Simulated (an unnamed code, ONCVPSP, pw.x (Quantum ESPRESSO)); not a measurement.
# Equation-of-state test of one ONCV potential (N (Z = 7))

| Quantity | Value |
| --- | --- |
| Element | N |
| Generator | ONCVPSP 4.0.1.1 (patched build) |
| Type | optimised norm-conserving Vanderbilt (ONCV) |
| Functional | LDA (Perdew-Wang 92) |
| Relativity | scalar-relativistic |
| Frozen core | [He] |
| Valence charge | 5 |
| Reference configuration | 2s2 2p3 |
| Partial waves | 2s: rc 0.80 bohr, ncon 4, nbas 8, qcut 8.6 1/bohr, 2 projectors, debl 1.5 Ha; 2p: rc 1.75 bohr, ncon 4, nbas 7, qcut 8.3 1/bohr, 2 projectors, debl 2.8 Ha |
| Local potential | polynomial inside 0.70 bohr (lpopt 5, dvloc0 6 Ha) |
| Core correction | Teter function fitted to the true core (icmod 2), fcfact 0.65 |

Atomic tests: cutoffs needed: 30 Ha and 39 Ha (the cutoffs (Ha) at which the residual kinetic energy of the hardest occupied pseudo-wave falls to 1 and 0.1 mHa per electron); ghost test: no bound ghost flagged; no localised positive-energy state flagged; configuration tests: 1 of 4 tests not solved or not reliable.

Crystal test: bcc N in pw.x 7.5, no spin, 18³ k-points, Fermi–Dirac smearing 0.01 Ry, cutoffs 90/360 Ry. The reference is all-electron LAPW (unnamed code) with the same functional, mesh and smearing; V0 and B0 come from Birch–Murnaghan fits to the pressures at five volumes. Errors are pseudo minus all-electron; Δ is the rms difference of the E(V) curves that follow from these fits, minima aligned, over ±6 % about the mean V0. Mesh and smearing are coarse, so the numbers serve the comparison and aren't converged zero-temperature values; the lattice is a test structure that the element need not adopt. Spin polarisation is left out.

| V (Å³/atom) | P all-electron (GPa) | P pseudo (GPa) |
| --- | --- | --- |
| 6.367 | 12.97 | 13.38 |
| 6.534 | 6.03 | 6.44 |
| 6.702 | -0.11 | 0.30 |
| 6.870 | -5.52 | -5.12 |
| 7.037 | -10.30 | -9.92 |

All-electron: a0 = 2.375 Å (V0 = 6.70 Å³/atom), B0 = 230.7 GPa.

Pseudopotential: mean pressure error (GPa): +0.40; a0 (Å): 2.376; a0 error (%): +0.06; B0 error (%): -0.6; Δ (meV/atom): 0.6. Atomic configuration tests: 1 of 4 tests not solved or not reliable.

**Question.** At the middle volume, how do free energy and pressure move when the wave cutoff is lowered (ecutrho kept at four times it)?

**Answer.**

```
cutoff (Ry)  shift of F (meV/atom)  shift of P (GPa)
         40                 +661.5            -51.84
         54                 +114.1            -13.25
         72                   +5.8             -1.39
```

The run at the middle volume (195 k-points, 5 iterations) took about 16 s on one core of a shared host (Neoverse-N1, 64 threads, 124 GiB, load 50).
